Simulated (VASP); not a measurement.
# WS2 in VASP: relaxation of cell and atoms with PBEsol

Aim: the relaxation of cell and atoms of WS2 with PBEsol.

Program: VASP 6.6.1. These are calculated values, not measurements. Logs are shortened: lines on timing, memory, paths and dates and some standing lists are left out, and cuts for length are marked.

## 1. The sheet as given

The cell holds a sheet with vacuum, 3 atoms: a = 3.170 Å, b = 3.170 Å, c = 19.140 Å, α = 90.00°, β = 90.00°, γ = 120.00°.

The cell was built by a generator and needn't be a form met in nature.

## 2. Relaxation of cell and atoms, PBEsol

File INCAR:

```
PREC = Accurate ; ENCUT = 600
EDIFF = 1E-6 ; ISMEAR = 0
SIGMA = 0.03 ; LREAL = F
LASPH = T ; NELM = 120
ALGO = Normal ; ISIF = 3
LWAVE = F ; LCHARG = F
GGA = PS ; IBRION = 2
NSW = 40 ; EDIFFG = -0.005
LATTICE_CONSTRAINTS = .TRUE. .TRUE. .FALSE. ; KPAR = 2
```

File KPOINTS:

```
regular mesh
0
Gamma
  12 12 1
```

File POSCAR:

```
WS2
1.0
    3.1700000000      0.0000000000      0.0000000000
   -1.5850000000      2.7453005300      0.0000000000
    0.0000000000      0.0000000000     19.1400000000
S W
2 1
Direct
    0.6666670000      0.3333330000      0.4179728300
    0.6666670000      0.3333330000      0.5820271700
    0.3333330000      0.6666670000      0.5000000000
```

Potentials or basis: VASP PAW PBE potentials, release 64 (S, W_sv).

Started as:

```
> cat potpaw_PBE.64/S/POTCAR potpaw_PBE.64/W_sv/POTCAR > POTCAR
> mpirun -np 2 vasp_std > vasp.out
```

OUTCAR:

```text
PREC = Accurate
   ENCUT = 600
   EDIFF = 1E-6
   ISMEAR = 0
   LREAL = F
   LASPH = T
   NELM = 120
   ISIF = 3
   GGA = PS
   IBRION = 2
   NSW = 40
   EDIFFG = -0.005

 ion  position               nearest neighbor table
   1  0.667  0.333  0.418-   3 2.41   3 2.41   3 2.41
   2  0.667  0.333  0.582-   3 2.41   3 2.41   3 2.41
   3  0.333  0.667  0.500-   1 2.41   2 2.41   1 2.41   2 2.41   1 2.41   2 2.41

  LATTYP: Found a hexagonal cell.
 ALAT       =     3.1700000000
 C/A-ratio  =     6.0378548896

  Lattice vectors:

 A1 = (   3.1700000000,   0.0000000000,   0.0000000000)
 A2 = (  -1.5850000000,   2.7453005300,   0.0000000000)
 A3 = (   0.0000000000,   0.0000000000,  19.1400000000)

Analysis of symmetry for initial positions (statically):
=====================================================================
 Subroutine PRICEL returns:
 Original cell was already a primitive cell.

 Routine SETGRP: Setting up the symmetry group for a
 hexagonal supercell.

 Subroutine GETGRP returns: Found 12 space group operations
 (whereof 12 operations were pure point group operations)
 out of a pool of 24 trial point group operations.

The static configuration has the point symmetry D_3h.

Analysis of symmetry for dynamics (positions and initial velocities):
=====================================================================
 Subroutine PRICEL returns:
 Original cell was already a primitive cell.

 Routine SETGRP: Setting up the symmetry group for a
 hexagonal supercell.

 Subroutine GETGRP returns: Found 12 space group operations
 (whereof 12 operations were pure point group operations)
 out of a pool of 24 trial point group operations.

The dynamic configuration has the point symmetry D_3h.

 Subroutine INISYM returns: Found 12 space group operations
 (whereof 12 operations are pure point group operations),
 and found     1 'primitive' translations

----------------------------------------------------------------------------------------

                                     Primitive cell

  volume of cell :     166.5678

  direct lattice vectors                    reciprocal lattice vectors
     3.170000000  0.000000000  0.000000000     0.315457413  0.182129422  0.000000000
    -1.585000000  2.745300530  0.000000000     0.000000000  0.364258845  0.000000000
     0.000000000  0.000000000 19.140000000     0.000000000  0.000000000  0.052246604

  length of vectors
     3.170000000  3.170000000 19.140000000     0.364258845  0.364258845  0.052246604

  position of ions in fractional coordinates (direct lattice)
     0.666667000  0.333333000  0.417972830
     0.666667000  0.333333000  0.582027170
     0.333333000  0.666667000  0.500000000

  ion indices of the primitive-cell ions
   primitive index   ion index
                 1           1
                 2           2
                 3           3

----------------------------------------------------------------------------------------

 KPOINTS: regular mesh

Automatic generation of k-mesh.
 Grid dimensions read from file:
 generate k-points for:   12   12    1

 Generating k-lattice:

  Cartesian coordinates                     Fractional coordinates (reciprocal lattice)
     0.026288118  0.015177452  0.000000000     0.083333333  0.000000000  0.000000000
     0.000000000  0.030354904  0.000000000     0.000000000  0.083333333  0.000000000
     0.000000000  0.000000000  0.052246604     0.000000000  0.000000000  1.000000000

  Length of vectors
     0.030354904  0.030354904  0.052246604

  Shift w.r.t. Gamma in fractional coordinates (k-lattice)
     0.000000000  0.000000000  0.000000000

 Subroutine IBZKPT returns following result:
 ===========================================

 Found     19 irreducible k-points:

 Following reciprocal coordinates:
            Coordinates               Weight
  0.000000  0.000000  0.000000      1.000000
  0.083333  0.000000  0.000000      6.000000
  0.166667 -0.000000  0.000000      6.000000
  0.250000 -0.000000  0.000000      6.000000
  0.333333 -0.000000  0.000000      6.000000
  0.416667 -0.000000  0.000000      6.000000
[... 11 lines left out ...]
  0.333333  0.250000  0.000000     12.000000
  0.333333  0.333333  0.000000      2.000000
   k-points           NKPTS =     19   k-points in BZ     NKDIM =     19   number of bands    NBANDS=     17
   number of dos      NEDOS =    301   number of ions     NIONS =      3
   total plane-waves  NPLWV = 125440
   dimension x,y,z NGX =    28 NGY =   28 NGZ =  160
   dimension x,y,z NGXF=    56 NGYF=   56 NGZF=  320
   ions per type =               2   1
   NGX,Y,Z   is equivalent  to a cutoff of  14.68, 14.68, 13.90 a.u.
   NGXF,Y,Z  is equivalent  to a cutoff of  29.37, 29.37, 27.79 a.u.
 SYSTEM =  unknown system
   PREC   = accura    normal or accurate (medium, high low for compatibility)
   ISTART =      0    job   : 0-new  1-cont  2-samecut
   ICHARG =      2    charge: 1-file 2-atom 10-const
   ISPIN  =      1    spin polarized calculation?
   LNONCOLLINEAR =      F non collinear calculations
   LSORBIT =      F    spin-orbit coupling
   LASPH  =      T    aspherical Exc in radial PAW
   ENCUT  =  600.0 eV  44.10 Ry    6.64 a.u.   6.33  6.33 38.23*2*pi/ulx,y,z
   NELM   =    120;   NELMIN=  2; NELMDL= -5     # of ELM steps
   EDIFF  = 0.1E-05   stopping-criterion for ELM
   LREAL  =      F    real-space projection
   EDIFFG = -.5E-02   stopping-criterion for IOM
   NSW    =     40    number of steps for IOM
   IBRION =      2    ionic relax: 0-MD 1-quasi-New 2-CG
   NFREE  =      1    steps in history (QN), initial steepest desc. (CG)
   ISIF   =      3    stress and relaxation
   ISYM   =      2    0-nonsym 1-usesym 2-fastsym
   POTIM  = 0.5000    time-step for ionic-motion
   TEBEG  =    0.0;   TEEND  =   0.0 temperature during run
   PSTRESS=    0.0 pullay stress
   NELECT =      26.0000    total number of electrons
   NUPDOWN=      -1.0000    fix difference up-down
   EMIN   =  10.00;   EMAX   =-10.00  energy-range for DOS
   EFERMI =   0.00;   METHOD = LEGACY
   ISMEAR =     0;   SIGMA  =   0.03  broadening in eV -4-tet -1-fermi 0-gaus
   EFERMI_NEDOS =   21; number of points for ismear=-14 and -15
   IALGO  =     38    algorithm
   IMIX   =      4    mixing-type and parameters
     AMIX     =   0.40;   BMIX     =  1.00
     AMIX_MAG =   1.60;   BMIX_MAG =  1.00
  volume/ion in A,a.u.               =      55.52       374.69
  Fermi-wavevector in a.u.,A,eV,Ry     =   0.881459  1.665716 10.571325  0.776970
  Thomas-Fermi vector in A             =   2.001958
   LORBIT       =      0    0 simple, 1 ext, 2 COOP (PROOUT), +10 PAW based schemes
   GGA     = PS    functional components
   LHFCALC =     F    Hartree Fock is set to
   AEXX    =    0.0000 exact exchange contribution
   IVDW    =     0    specifies the selected vdW correction
   LEPSILON=     F    determine dielectric tensor
   LRPA    =     F    only Hartree local field effects (RPA)
 conjugate gradient relaxation of ions
 non-spin polarized calculation
 Gauss-broadening in eV      SIGMA  =   0.03
  energy-cutoff  :      600.00
  volume of cell :      166.57
 maximum number of plane-waves:      5595
 NGX is ok and might be reduce to    28
   NGX = 13   NGY = 13   NGZ = 77

--------------------------------------- Ionic step        1  -------------------------------------------

 number of electron      25.9999997 magnetization

 Free energy of the ion-electron system (eV)
  ---------------------------------------------------
  ext. energy  EPLUGINS =         0.00000000
  ---------------------------------------------------
  free energy    TOTEN  =       -25.24202281 eV

  energy without entropy =      -25.24202281  energy(sigma->0) =      -25.24202281

------------------------ aborting loop because EDIFF is reached ----------------------------------------

  FORCE on cell =-STRESS in cart. coord.  units (eV):
  Direction    XX          YY          ZZ          XY          YZ          ZX
  --------------------------------------------------------------------------------------
  -------------------------------------------------------------------------------------
  Total       -0.9760348     -0.9760348     -0.6963691      0.0000000      0.0000000      0.0000000
  in kB       -9.3882531     -9.3882531     -6.6982134      0.0000000      0.0000000      0.0000000
  external PRESSURE =      -8.4915732 kB  Pullay stress =       0.0000000 kB

 VOLUME and BASIS-vectors are now :
 -----------------------------------------------------------------------------
  energy-cutoff  :      600.00
  volume of cell :      166.57
      direct lattice vectors                 reciprocal lattice vectors
     3.170000000  0.000000000  0.000000000     0.315457413  0.182129422  0.000000000
    -1.585000000  2.745300530  0.000000000     0.000000000  0.364258845  0.000000000
     0.000000000  0.000000000 19.140000000     0.000000000  0.000000000  0.052246604
[... 149 lines left out ...]
 POSITION                                       TOTAL-FORCE (eV/Angst)
 -----------------------------------------------------------------------------------
      1.57347      0.90844      8.00330         0.000000      0.000000     -0.015307
      1.57347      0.90844     11.13670         0.000000      0.000000      0.015307
     -0.00000      1.81689      9.57000        -0.000000      0.000000      0.000000
 -----------------------------------------------------------------------------------
    total drift:                                0.000142     -0.000082      0.000000

  FREE ENERGIE OF THE ION-ELECTRON SYSTEM (eV)
  ---------------------------------------------------
  free  energy   TOTEN  =       -25.2498222910 eV

  energy  without entropy=      -25.2498222910  energy(sigma->0) =      -25.24982229

--------------------------------------- Ionic step        6  -------------------------------------------

 number of electron      25.9999997 magnetization

 Free energy of the ion-electron system (eV)
  ---------------------------------------------------
  ext. energy  EPLUGINS =         0.00000000
  ---------------------------------------------------
  free energy    TOTEN  =       -25.24983006 eV

  energy without entropy =      -25.24983006  energy(sigma->0) =      -25.24983006

 E-fermi :  -1.4762     XC(G=0):  -4.0754

 val. band max:       -1.6681153058   @ k =   0.3333   0.3333   0.0000
 cond. band min:       0.2739207259   @ k =   0.3333   0.3333   0.0000
 fundamental gap:      1.9420360317
 Fermi energy:        -1.4761547251

 k-point     1 :       0.0000    0.0000    0.0000
  band No.  band energies     occupation
      1     -75.5750      2.00000
      2     -39.8529      2.00000
      3     -39.6586      2.00000
      4     -39.6586      2.00000
      5     -16.5551      2.00000
      6     -14.8654      2.00000
[... 9 lines left out ...]
     16       1.4947      0.00000
     17       1.4947      0.00000
[... 380 lines left out ...]
 POSITION                                       TOTAL-FORCE (eV/Angst)
 -----------------------------------------------------------------------------------
      1.57305      0.90820      8.00228         0.000000      0.000000     -0.000770
      1.57305      0.90820     11.13772         0.000000      0.000000      0.000770
     -0.00000      1.81640      9.57000        -0.000000     -0.000000      0.000000
 -----------------------------------------------------------------------------------
    total drift:                                0.000142     -0.000082      0.000000

  FREE ENERGIE OF THE ION-ELECTRON SYSTEM (eV)
  ---------------------------------------------------
  free  energy   TOTEN  =       -25.2498300568 eV

  energy  without entropy=      -25.2498300568  energy(sigma->0) =      -25.24983006

 reached required accuracy - stopping structural energy minimisation
```

Wall time 87 s (2 MPI ranks of Intel Xeon 6975P-C (Granite Rapids), shared host); peak memory 0.39 GiB.

Results:

```yaml
Free_energy: -25.2498 eV
Relaxed_volume: 54.69 Å³/atom
Relaxed_cell: a = 3.146 Å, b = 3.146 Å, c = 19.140 Å, α = 90.00°, β = 90.00°, γ = 120.00°
Space_group_after_relaxing_to_0.05_Å: P-6m2 (No. 187)
Energy_gained_by_relaxing: 2.6 meV/atom
Ionic_steps: 6
Band_gap_on_the_k_mesh: 1.94 eV, direct
```

The path:
| step | energy change (eV) | largest force (eV/Å) | pressure (GPa) | volume (Å³) |
| --- | --- | --- | --- | --- |
| 1 | 0.0000 | 0.2185 | -0.85 | 166.57 |
| 2 | 0.0060 | 0.3752 | 1.24 | 161.38 |
| 3 | -0.0077 | 0.0291 | 0.01 | 164.32 |
| 4 | -0.0077 | 0.0342 | 0.02 | 164.27 |
| 5 | -0.0078 | 0.0153 | 0.01 | 164.15 |
| 6 | -0.0078 | 0.0008 | 0.00 | 164.07 |

Final structure:
```cif
data_structure
_symmetry_space_group_name_H-M 'P 1'
_symmetry_Int_Tables_number 1
_cell_length_a 3.1461
_cell_length_b 3.1461
_cell_length_c 19.1400
_cell_angle_alpha 90.000
_cell_angle_beta 90.000
_cell_angle_gamma 120.000
_cell_volume 164.07
loop_
_atom_site_label
_atom_site_type_symbol
_atom_site_fract_x
_atom_site_fract_y
_atom_site_fract_z
_atom_site_occupancy
S1 S 0.66667 0.33333 0.41809 1
S2 S 0.66667 0.33333 0.58191 1
W1 W 0.33333 0.66667 0.50000 1
```

Levels at points of the mesh, in eV from the valence-band top:
| k point | band 10 | band 11 | band 12 | band 13 | band 14 | band 15 | band 16 | band 17 |
| --- | --- | --- | --- | --- | --- | --- | --- | --- |
| (0.00, 0.00, 0.00) | -2.20 | -1.57 | -1.57 | -0.14 | 2.99 | 2.99 | 3.16 | 3.16 |
| (0.50, 0.00, 0.00) | -3.43 | -2.19 | -1.19 | -0.97 | 3.01 | 3.42 | 4.09 | 4.86 |

Caveat: the PAW data sets were made with another functional, which shifts forces and pressure a little; spin-orbit coupling is left out, which moves the levels of the heavy elements.
